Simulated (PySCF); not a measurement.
Molecule: CO, in a box.

```
C O
1.0
    10.00000    0.00000    0.00000
     0.00000   10.00000    0.00000
     0.00000    0.00000   10.00000
C O
1 1
Direct
  0.54929 0.48659 0.52812
  0.45331 0.51761 0.47868
```

Base run:

- Program: PySCF 2.14.0
- Functional: SOGGA11
- Potentials or basis: cc-pvdz (all-electron)
- k mesh: 1 × 1 × 1
- Occupations: fixed
- Spin: no spin polarisation

Its results: gap between the frontier levels 7.10 eV.

**Question.** After a change of settings the same cell gave: gap between the frontier levels 9.82 eV. Which change was it?
A. functional from SOGGA11 to X3LYP; dispersion from none to D3(BJ)
B. functional from SOGGA11 to M06; dispersion from none to D4
C. functional from SOGGA11 to N12

**Answer.** A.

Caveats: this is a molecule in a periodic box at the Γ point, so its band gap is the HOMO-LUMO gap; the basis of atomic orbitals isn't converged, which shifts pressures, moduli and gaps.

Runs at the PBE level aren't shown here.

Run times: 4 timed runs behind this (inputs of 2 atoms) took 2.7 to 3.3 s of wall time each, on 2 threads of Intel Xeon at 2.7 GHz. The hosts were shared with other jobs, which can slow a run.
